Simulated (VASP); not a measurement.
The system is Sb.

```
Sb
1.0
    -1.89592    1.89592    1.89592
     1.89592   -1.89592    1.89592
     1.89592    1.89592   -1.89592
Sb
1
Direct
  0.00000 0.00000 0.00000
```

This isn't the form of Sb at room conditions, which is rhombohedral.

Base run:

- Program: VASP 6.6.1
- Functional: PBE
- Potentials or basis: VASP PAW PBE potentials, release 64 (Sb)
- Cutoff: 520 eV
- k mesh: 17 × 17 × 17
- Occupations: fermi-dirac, width 0.05 eV
- Spin: no spin polarisation

Its results: band gap on the k mesh none (metal or under the smearing width); pressure -0.1 GPa.

Task: The run is repeated on the same cell with these changes: functional from PBE to PBEsol; further incar settings from ALGO = Normal; EDIFF = 1e-06; NBANDS = 8 to ALGO = Normal; EDIFF = 1e-07; NBANDS = 8. What comes out?

Result: Band gap on the k mesh none (metal or under the smearing width); pressure -3.0 GPa.

Caveats: the PAW data sets were made with another functional, which shifts forces and pressure a little (some runs).

Wall times: PBE single point, 12 s; PBEsol single point, 12 s. They ran on one MPI rank of Intel Xeon Platinum 8488C (Sapphire Rapids). Launch command: `mpirun -np 1 vasp_std > vasp.out`. This isn't a like-for-like benchmark. The hosts were shared with other jobs, which can slow a run.
